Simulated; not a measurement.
Cs$_{2}$ThCl$_{6}$, a disordered cell

```
Th Cl Cs
1.0
     7.13420    0.64293    1.48321
     0.36263    6.78266    0.04421
    -1.65950   -0.54722    6.49802
Th Cl Cs
1 6 2
Direct
  0.03407 0.41349 0.96978
  0.56763 0.17537 0.05488
  0.81210 0.06497 0.78581
  0.19396 0.30546 0.53345
  0.56122 0.36879 0.74318
  0.43964 0.05251 0.36236
  0.05844 0.05687 0.27135
  0.28649 0.85800 0.78152
  0.78502 0.65671 0.45747
```

Level: PBE, no spin polarisation; 420 eV; 3×3×3 (shifted by 0.5, 0, 0 steps) mesh; fermi-dirac occupations (width 0.1 eV); the program, fixed geometry.

Is the cell too large or too small?

The pressure is 1.2 GPa (compression positive), so with the atoms held at these fractions the cell would first expand; the forces are large, so a full relaxation may end otherwise. The principal stresses -2.3, 1.2, 4.8 GPa differ, so its shape would change too.

Where is the largest force?

The largest is on Cl4: 4.97 eV/Å, components (-2.55, 2.80, 3.21). It makes 155° with the line to a nearest neighbour, Cl6 at 2.55 Å, pointing away from it.

What do density and ELF say about some of the short contacts?

Cl–Cl at 2.55 Å: least valence density 0.33 e/Å³ and ELF 0.20 there. Th–Cl at 3.18 Å: least valence density 0.18 e/Å³ and ELF 0.23 there. Cs–Cl at 3.41 Å: least valence density 0.09 e/Å³ and ELF 0.06 there. Both are smooth PAW fields, read partly inside the augmentation spheres.

What happens at the Fermi level?

It is a metal on this mesh, though the bands barely overlap, with about 8 states/eV a cell as the mean within 0.25 eV of the Fermi level, mostly Cl p (45 %), Th d (19 %) and Th f (18 %).

What is the formation energy?

-0.43 eV an atom against the elements' usual phases (free molecules for gases, crystals otherwise, with no correction for O₂ or N₂), so it is bound against them; other compounds may still compete. Relaxing would lower it.

Origin: a disordered cell, so it need not be a known compound. Caveats: many states at the Fermi level without spin polarisation, so a magnetic state may lie lower; the k mesh is coarse if the cell is a metal; atoms or cell far from equilibrium.

Cost: the run behind this (9 atoms in its input) took 42 s of wall time on 2 threads (processor not recorded). The program was a development build.
